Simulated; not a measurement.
Calculated with an electronic-structure code: Sr$_{2}$HfSbO$_{6}$, settings compared

The input file (plane waves):

```yaml
crystal:
  lattice:
    - [0.0, 5.670061, 0.0]
    - [5.670061, 0.0, 0.0]
    - [2.835031, 2.835031, -4.124287]
  atoms:
    - { symbol: Sr, position: [0.258, 0.758, 0.484] }
    - { symbol: Sr, position: [0.758, 0.258, 0.484] }
    - { symbol: Sb, position: [0.001, 0.001, 0.998] }
    - { symbol: Hf, position: [0.496, 0.496, 0.008] }
    - { symbol: O, position: [0.767, 0.767, 0.466] }
    - { symbol: O, position: [0.232, 0.232, 0.536] }
    - { symbol: O, position: [0.263, 0.263, 0.956] }
    - { symbol: O, position: [0.263, 0.781, 0.956] }
    - { symbol: O, position: [0.781, 0.781, 0.956] }
    - { symbol: O, position: [0.781, 0.263, 0.956] }
  symmetry: { tolerance: 0.0003 }
kpoints:
  mp_grid: { grid: [5, 5, 5], shift: [0, 0, 0] }
magnetization:
  spin_polarized: false
scf:
  occupations: { method: fermi_dirac, width: 0.057 }
hamiltonian:
  pseudopotentials: { kind: paw }
  xc: pbe
basis:
  ecutwfc: 420
output:
  forces: true
  stress: true
  eigenvalues: true
  write_density: true
  write_potential: true
  elf: true
  volumetric_format: npy
```

Launch command:

```bash
dft run input.yaml --threads 1 --pin off --max-ram 2560MiB --backend cpu --events-out ev --progress --plain --runs-dir out
```

Origin of the cell: a known structure type with other elements, at an estimated volume, so it need not be a known compound.

Output of this run (shortened):

```
SCF iter   1: F=—  HF=-32707.250453 eV  Δρ=4.70e-3  dr2=3.00e-2  defer=2
SCF iter   2: F=—  HF=-32707.252239 eV  Δρ=2.62e-3  dr2=1.06e-2  defer=5
SCF iter   3: F=—  HF=-32707.251164 eV  Δρ=1.51e-3  dr2=4.28e-3  defer=5
SCF iter   4: F=—  HF=-32707.250440 eV  Δρ=4.68e-4  dr2=7.35e-4  defer=5
SCF iter   5: F=—  HF=-32707.250331 eV  Δρ=2.19e-4  dr2=1.04e-4  defer=5
SCF iter   6: F=—  HF=-32707.250297 eV  Δρ=1.26e-4  dr2=3.16e-5  defer=5
SCF iter   7: F=—  HF=-32707.250274 eV  Δρ=5.44e-5  dr2=6.01e-6  defer=5
SCF iter   8: F=—  HF=-32707.250275 eV  Δρ=2.01e-5  dr2=9.31e-7  defer=5
SCF iter   9: F=—  HF=-32707.250275 eV  Δρ=1.10e-5  dr2=1.98e-7  defer=5
SCF iter  10: F=-32707.250274 eV  HF=-32707.250275 eV  Δρ=4.96e-6  dr2=4.24e-8
SCF 1 converged in 10 iterations: F = -32707.250274 eV  dr2 = 4.24e-8
SCF converged after 10 iterations
Free energy (F): -32707.250274 eV
Harris-Foulkes:  -32707.250275 eV  (|F-HF|=2.86e-8)
Internal energy: -32707.196002 eV  (E = F + TS)
E sigma→0 (E₀):  -32707.223138 eV
Entropy (-TS):   -0.054272 eV (-5.427 meV/atom)
Fermi energy:    15.767916 eV
--- Per-component energies (eV) ---
  E_band       = -244.468930
  E_kinetic    = 2191.850739
  E_local      = -11210.201288  (includes V_loc(G=0)·N_el)
  E_nonlocal   = -178.310073
  E_hartree    = 4798.613353
  E_xc         = -1235.164147
  E_vxc        = -1261.767115  (∫ρ·V_xc dr)
  E_paw        = -17851.410210  (= ΣΔE_a)
  E_vpaw       = 616.709556  (= ΣTr[D̂ρ^β])
  E_aug_tail   = 0.014783  (compensation charges beyond the density's cutoff)
  E_ewald      = -9222.589160
  E_smearing   = -0.054272  (= −TS)
  Σ components = -32707.250274   (vs F -32707.250274, Δ=0.00e0)
--- Forces (eV/Å), atoms counted from 1 ---
  atom   1  Sr     0.000000     0.000000    -0.511599
  atom   2  Sr     0.000000     0.000000    -0.511599
  atom   3  Sb     0.000000     0.000000    -0.582636
[… 2 lines left out …]
  atom   6  O     -0.000000    -0.000000     4.637639
  atom   7  O      1.842814     1.842814    -0.233159
  atom   8  O     -1.842814     1.842814    -0.233159
  atom   9  O     -1.842814    -1.842814    -0.233160
  atom  10  O      1.842814    -1.842814    -0.233159
  max |Σ_I F_I| component: 3.57e-5 eV/Å
--- Stress (GPa, compression-positive) ---
       14.373779      -0.000000       0.000000
       -0.000000      14.373779       0.000000
        0.000000       0.000000      13.372919
  P = ⅓ Tr σ = 14.0402 GPa (140.402 kbar)
```

The same input was run again with these changes:

1. `hamiltonian.dispersion` default → d3bjatm; `basis.ecutwfc` 420 → "350 eV"
2. `basis.ecutwfc` 420 → "450 eV"; `scf.convergence.dr2_threshold` default → 1.0e-08
3. `basis.xc_grid` default → 3; `scf.occupations.method` fermi_dirac → methfessel_paxton; `scf.occupations.width` 0.057 → 0.001
4. `hamiltonian.hubbard` default → { sites: [{ species: Hf, l: d, u_eff: -5.0 }] }; `scf.max_iter` default → 100

```
 run        end  SCF iterations  P (GPa)  max force component (eV/Å)  gap on mesh (eV)  moment (μB)  ΔE(σ→0) (meV/atom)
base  converged              10    14.04                       4.638                 –            –                   0
   1  converged              10    11.40                       4.666                 –            –                   –
   2  converged              11    14.04                       4.636                 –            –               -2.81
   3  converged               8    13.91                       4.572                 –            –                0.21
   4  converged              14    11.52                       4.428                 –            –                   –
```

Energies are compared only where functional, datasets, charge and starting cell are the same.

Not properties of the system: run 1 (too coarse or loose: `basis.ecutwfc` = "350 eV"), run 4 (a negative U).

Caveats of the base run: no moments, though an odd count or open d shells may carry them; no spin-orbit coupling, though heavy elements are present; the k mesh is coarse if the cell is a metal.

Run 1: the cutoff lies below the datasets' advice.

The base run took 25 s on 1 thread of Arm Neoverse V1, with other jobs on the host, peak memory 0.42 GiB, from the program's own first density.
